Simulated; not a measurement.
Theory: DFT PBE, scalar-relativistic, plane waves, PAW. Settings: cutoff 420 eV, Γ-centred meshes spaced at most about 0.3 Å⁻¹ (2π included), Gaussian smearing. No spin polarisation in the final relaxations.

All energies are static (0 K, no zero-point motion). All come from trial cells, and lower structures may exist.

Question: These unrelaxed guesses for HfSn2O6 are each relaxed within their symmetry. Order them by the energy at which they end, lowest first.
A.

```
CELL_PARAMETERS angstrom
-1.97209 1.97209 8.36688
1.97209 -1.97209 8.36688
1.97209 1.97209 -8.36688
ATOMIC_POSITIONS crystal
Hf 0.00000 0.00000 0.00000
Sn 0.66667 0.66667 0.00000
Sn 0.33333 0.33333 0.00000
O 0.75000 0.25000 0.50000
O 0.41667 0.91667 0.50000
O 0.08333 0.58333 0.50000
O 0.91667 0.41667 0.50000
O 0.58333 0.08333 0.50000
O 0.25000 0.75000 0.50000
```

B.

```
CELL_PARAMETERS angstrom
3.94418 0.00000 0.00000
-1.97209 3.41576 0.00000
0.00000 0.00000 9.66124
ATOMIC_POSITIONS crystal
Hf 0.00000 0.00000 0.50000
Sn 0.66667 0.33333 0.83333
Sn 0.33333 0.66667 0.16667
O 0.00000 0.00000 0.75000
O 0.33333 0.66667 0.41667
O 0.66667 0.33333 0.08333
O 0.66667 0.33333 0.58333
O 0.00000 0.00000 0.25000
O 0.33333 0.66667 0.91667
```

Answer: B (ends in P-3m1, 0 meV/atom), A (ends in I4/mmm, 14 meV/atom).

Spin–orbit coupling, which can matter for Hf, is left out. With atoms moved at random, P-3m1 came back. Other cells relaxed within their symmetry can be saddle points. Some types were kept out of the candidates beforehand, so the set may lack a known form.

Of two of the runs behind this (PBE cell relaxation; inputs of 9 atoms), the shorter took 66 s of wall time and the longer 6.1 min, on one thread of Intel Xeon at 2.7 GHz. Launch command: `dft run input.yaml --threads 1 --pin off --max-ram 2560MiB --backend cpu --events-out ev --progress --plain --runs-dir out`. The hosts were shared with other jobs. The program was a development build.
